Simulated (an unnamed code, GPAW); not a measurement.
BaS: GLLB-SC, run from Python

These are simulated results from GPAW 26.7.0, not measurements. The cell was built from a prototype and was relaxed with r2SCAN in plane waves (unnamed code). Not every such cell is a known phase. All runs are without spin polarisation.

Space group Pm-3m (No. 221), cubic; conventional cell a = 3.834 Å, 28.17 Å³ an atom. Ba has 8 S at 3.32 Å; S has 8 Ba at 3.32 Å.

GLLB-SC is a model potential. Its fundamental gap is the Kohn-Sham gap plus a derivative discontinuity, which the script evaluates at the band edges among the listed k points. Its total energy isn't variational and serves nothing here.

Input script:

```python
import json
from ase import Atoms
from gpaw import GPAW, PW, FermiDirac

atoms = Atoms(['Ba', 'S'],
              cell=[[3.833758, 0.0, 0.0], [0.0, 3.833758, 0.0], [0.0, 0.0, 3.833758]],
              scaled_positions=[[0.0, 0.0, -0.0], [0.5, 0.5, 0.5]],
              pbc=True)
calc = GPAW(mode=PW(400), xc='GLLBSC', kpts={'size': (4, 4, 4), 'gamma': True},
            occupations=FermiDirac(0.02), maxiter=100, legacy_gpaw=True, txt='gpaw.txt')
atoms.calc = calc
res = {'energy': atoms.get_potential_energy(force_consistent=True)}
res['electrons'] = calc.get_number_of_electrons()
res['k'] = calc.get_ibz_k_points().tolist()
res['levels'] = [calc.get_eigenvalues(kpt=i).tolist() for i in range(len(res['k']))]
points = [[0.0, 0.0, 0.0], [0.0, 0.5, 0.0], [0.5, 0.5, 0.0], [0.5, 0.5, 0.5], [0.0, 0.5, 0.5]]
bands = calc.fixed_density(kpts=points, symmetry='off', nbands=round(res['electrons']) // 2 + 6, convergence={'bands': -2}, txt='bands.txt')
res['points'] = [bands.get_eigenvalues(kpt=i).tolist() for i in range(len(points))]
homo, lumo = bands.get_homo_lumo()
potential = calc.hamiltonian.xc.response.calculate_discontinuity_potential(homo, lumo)
res['discontinuity'] = bands.hamiltonian.xc.response.calculate_discontinuity(potential)
json.dump(res, open('results.json', 'w'))
print('free energy (eV):', round(res['energy'], 5))
```

Command: `python run.py`.

The log gpaw.txt, trimmed of paths, versions and times, then the last line on the terminal. An iter line gives the energy in eV and the logarithms of the changes of orbitals (plane waves alone) and density (c: converged):

```
___ ___ ___ _ _ _
 |   |   |_  | | | |

 | | | | | . | | | |

 |__ |  _|___|_____|  26.7.0
 |___|_|

Input parameters:
  kpts: {gamma: True,
         size: (4, 4, 4)}
  maxiter: 100
  mode: {ecut: 400.0,
         name: pw}
  occupations: {fixmagmom: False,
                name: fermi-dirac,
                width: 0.02}
  xc: GLLBSC

System changes: positions, numbers, cell, pbc, initial_charges, initial_magmoms

Initialize ...

species:
  Ba:
    name:    Barium
    Z:       56.0
    valence: 10
    core:    46
    charge:  0.0  # [|e|]
    compensation charges:
      type: gauss
      rc: 0.37  # [Å]
      lmax: 2
    cutoffs:
      filter: 2.06  # [Å]
      core: 2.33  # [Å]
    projectors
    | kind |    occ | energy [eV] | rcut [Å] |

    |------|--------|-------------|----------|

    |   5s |  2.000 |     -33.195 |    1.164 |

    |   6s |  2.000 |      -4.543 |    1.164 |

    |   5p |  6.000 |     -18.426 |    1.164 |

    |    p |        |       0.000 |    1.164 |

    |    d |        |       0.000 |    1.164 |

    |    d |        |      27.211 |    1.164 |

    Using partial waves for Ba as LCAO basis

  S:
    name:    Sulfur
    Z:       16.0
    valence: 6
    core:    10
    charge:  0.0  # [|e|]
    compensation charges:
      type: gauss
      rc: 0.24  # [Å]
      lmax: 2
    cutoffs:
      filter: 1.77  # [Å]
      core: 1.66  # [Å]
    projectors
    | kind |    occ | energy [eV] | rcut [Å] |

    |------|--------|-------------|----------|

    |   3s |  2.000 |     -20.260 |    0.974 |

    |   3p |  4.000 |     -10.120 |    0.979 |

    |    s |        |       6.952 |    0.974 |

    |    p |        |      17.091 |    0.979 |

    |    d |        |       0.000 |    0.900 |

    Using partial waves for S as LCAO basis

Reference energy: -232030.411692  # eV

Spin-paired calculation

Convergence criteria:
 Maximum [total energy] change in last 3 cyles: 0.0005 eV / valence electron
 Maximum integral of absolute [dens]ity change: 0.0001 electrons / valence electron
 Maximum integral of absolute [eigenst]ate change: 4e-08 eV^2 / valence electron
 Maximum number of scf [iter]ations: 100
 (Square brackets indicate name in SCF output, whereas a 'c' in
 the SCF output indicates the quantity has converged.)

Symmetries present (total): 48

  ( 1  0  0)  ( 1  0  0)  ( 1  0  0)  ( 1  0  0)  ( 1  0  0)  ( 1  0  0)
  ( 0  1  0)  ( 0  1  0)  ( 0  0  1)  ( 0  0  1)  ( 0  0 -1)  ( 0  0 -1)
  ( 0  0  1)  ( 0  0 -1)  ( 0  1  0)  ( 0 -1  0)  ( 0  1  0)  ( 0 -1  0)

  ( 1  0  0)  ( 1  0  0)  ( 0  1  0)  ( 0  1  0)  ( 0  1  0)  ( 0  1  0)
  ( 0 -1  0)  ( 0 -1  0)  ( 1  0  0)  ( 1  0  0)  ( 0  0  1)  ( 0  0  1)
  ( 0  0  1)  ( 0  0 -1)  ( 0  0  1)  ( 0  0 -1)  ( 1  0  0)  (-1  0  0)

  ( 0  1  0)  ( 0  1  0)  ( 0  1  0)  ( 0  1  0)  ( 0  0  1)  ( 0  0  1)
  ( 0  0 -1)  ( 0  0 -1)  (-1  0  0)  (-1  0  0)  ( 1  0  0)  ( 1  0  0)
  ( 1  0  0)  (-1  0  0)  ( 0  0  1)  ( 0  0 -1)  ( 0  1  0)  ( 0 -1  0)

  ( 0  0  1)  ( 0  0  1)  ( 0  0  1)  ( 0  0  1)  ( 0  0  1)  ( 0  0  1)
  ( 0  1  0)  ( 0  1  0)  ( 0 -1  0)  ( 0 -1  0)  (-1  0  0)  (-1  0  0)
  ( 1  0  0)  (-1  0  0)  ( 1  0  0)  (-1  0  0)  ( 0  1  0)  ( 0 -1  0)
[... 5 lines left out ...]
  ( 0  0 -1)  ( 0  0 -1)  ( 0 -1  0)  ( 0 -1  0)  ( 0 -1  0)  ( 0 -1  0)
  (-1  0  0)  (-1  0  0)  ( 1  0  0)  ( 1  0  0)  ( 0  0  1)  ( 0  0  1)
  ( 0  1  0)  ( 0 -1  0)  ( 0  0  1)  ( 0  0 -1)  ( 1  0  0)  (-1  0  0)

  ( 0 -1  0)  ( 0 -1  0)  ( 0 -1  0)  ( 0 -1  0)  (-1  0  0)  (-1  0  0)
  ( 0  0 -1)  ( 0  0 -1)  (-1  0  0)  (-1  0  0)  ( 0  1  0)  ( 0  1  0)
  ( 1  0  0)  (-1  0  0)  ( 0  0  1)  ( 0  0 -1)  ( 0  0  1)  ( 0  0 -1)

  (-1  0  0)  (-1  0  0)  (-1  0  0)  (-1  0  0)  (-1  0  0)  (-1  0  0)
  ( 0  0  1)  ( 0  0  1)  ( 0  0 -1)  ( 0  0 -1)  ( 0 -1  0)  ( 0 -1  0)
  ( 0  1  0)  ( 0 -1  0)  ( 0  1  0)  ( 0 -1  0)  ( 0  0  1)  ( 0  0 -1)

64 k-points: 4 x 4 x 4 Monkhorst-Pack grid + [1/8,1/8,1/8]
10 k-points in the irreducible part of the Brillouin zone
       k-points in crystal coordinates                weights
   0:     0.00000000    0.00000000    0.00000000          1/64
   1:     0.25000000    0.00000000    0.00000000          6/64
   2:     0.25000000    0.25000000    0.00000000         12/64
   3:     0.25000000    0.25000000    0.25000000          8/64
   4:     0.50000000    0.00000000    0.00000000          3/64
   5:     0.50000000    0.25000000    0.00000000         12/64
   6:     0.50000000    0.25000000    0.25000000         12/64
   7:     0.50000000    0.50000000    0.00000000          3/64
   8:     0.50000000    0.50000000    0.25000000          6/64
   9:     0.50000000    0.50000000    0.50000000          1/64

Wave functions: Plane wave expansion
  Cutoff energy: 400.000 eV
  Number of coefficients (min, max): 1007, 1064
  Pulay-stress correction: 0.000000 eV/Ang^3 (de/decut=0.000000)
  Using FFTW library
  ScaLapack parameters: grid=1x1, blocksize=None
  Wavefunction extrapolation:
    Improved wavefunction reuse through dual PAW basis

Occupation numbers: Fermi-Dirac:
  width: 0.0200  # eV

Eigensolver
   Davidson(niter=2)

Densities:
  Coarse grid: 18*18*18 grid
  Fine grid: 36*36*36 grid
  Total Charge: 0.000000

Density mixing:
  Method: separate
  Backend: msr1
  Linear mixing parameter: 0.05
  old densities: 10
  Width of damping distribution: 1.1
  Damping of long wavelength oscillations: 20

Hamiltonian:
  XC and Coulomb potentials evaluated on a 36*36*36 grid
  Using the GLLBSC Exchange-Correlation functional
  External potential:
    NoExternalPotential

XC parameters: GLLBSC functional being used consists of
  -----------------------------------------------------------------------
  | Weight | Module     | Description                                   |

  -----------------------------------------------------------------------
  |  1.000 | SCREENING  | GGA_X_PBE_SOL with 2 nearest neighbor stencil |

  |  1.000 | RESPONSE   | eps=0.0500 eV                                 |

  |  1.000 | XC         | GGA_C_PBE_SOL with 2 nearest neighbor stencil |

  -----------------------------------------------------------------------

Total number of cores used: 1

Number of atoms: 2
Number of atomic orbitals: 9
Number of bands in calculation: 9
Number of valence electrons: 16
Bands to converge: occupied

... initialized

Initializing position-dependent things.

Density initialized from atomic densities
Creating initial wave functions:
  9 bands from LCAO basis set

   .--------.
  /|        |

 * |        |

 | |   S    |

 | |        |

 | .--------.
 |/        /
 Ba-------*
Positions:
   0 Ba     0.000000    0.000000    0.000000    ( 0.0000,  0.0000,  0.0000)
   1 S      1.916879    1.916879    1.916879    ( 0.0000,  0.0000,  0.0000)

Unit cell:
           periodic     x           y           z      points  spacing
  1. axis:    yes    3.833758    0.000000    0.000000    18     0.2130
  2. axis:    yes    0.000000    3.833758    0.000000    18     0.2130
  3. axis:    yes    0.000000    0.000000    3.833758    18     0.2130

  Lengths:   3.833758   3.833758   3.833758
  Angles:   90.000000  90.000000  90.000000

Effective grid spacing dv^(1/3) = 0.2130

iter:   1   -13.195254
iter:   2   -11.850037   -1.10  -0.96
iter:   3   -10.844001   -1.32  -1.01
iter:   4   -10.608230   -1.64  -1.26
iter:   5   -10.538762   -2.01  -1.27
iter:   6   -10.404052   -2.42  -1.73
iter:   7   -10.373580   -3.18  -1.74
iter:   8   -10.369532   -3.52  -1.94
iter:   9   -10.365711c  -5.10  -3.04
iter:  10   -10.364659c  -5.64  -3.13
iter:  11   -10.364651c  -5.86  -3.28
iter:  12   -10.364296c  -7.21  -3.94
iter:  13   -10.364028c  -7.26  -4.18c
iter:  14   -10.364083c  -8.80c -4.82c

Converged after 14 iterations.

Energy contributions relative to reference atoms: (reference = -232030.411692)

Kinetic:        +18.219288
Potential:      -14.003910
External:        +0.000000
XC:             -14.343063
Entropy (-ST):   -0.000000
Local:           -0.236398
SIC:             +0.000000
--------------------------
Free energy:    -10.364083
Extrapolated:   -10.364083

GLLBSC response reference energy: 5.66668 eV (from HOMO)

Showing only first 2 kpts
 Kpt  Band  Eigenvalues  Occupancy
  0     6      5.61852    2.00000
  0     7      5.61852    2.00000
  0     8     10.61589    0.00000

  1     6      5.34674    2.00000
  1     7      5.34674    2.00000
  1     8     10.19090    0.00000

Fermi level: 6.35336

Gap: 3.368 eV
Transition (v -> c):
  (s=0, k=7, n=7, [0.50, 0.50, 0.00]) -> (s=0, k=7, n=8, [0.50, 0.50, 0.00])
No difference between direct/indirect transitions

free energy (eV): -10.36408
```

The gap in the log is over the mesh alone; results.json adds the listed points. GLLB-SC gives a gap of 3.61 eV (2.553 eV Kohn-Sham over the listed points plus 1.056 eV discontinuity). On the same cell, plane-wave PBE (unnamed code, 6×6×6 k points and the special points) gives a gap of 1.56 eV and r2SCAN a gap of 1.93 eV; on shared hosts these took about 1.6 and 3.7 core-seconds on the 2-atom cell. Spin-orbit coupling, left out in all these runs, can cut or reorder the gap by tenths of an eV, up to about 1 eV with Pb or Bi.

The runs are scalar-relativistic, without spin-orbit coupling.
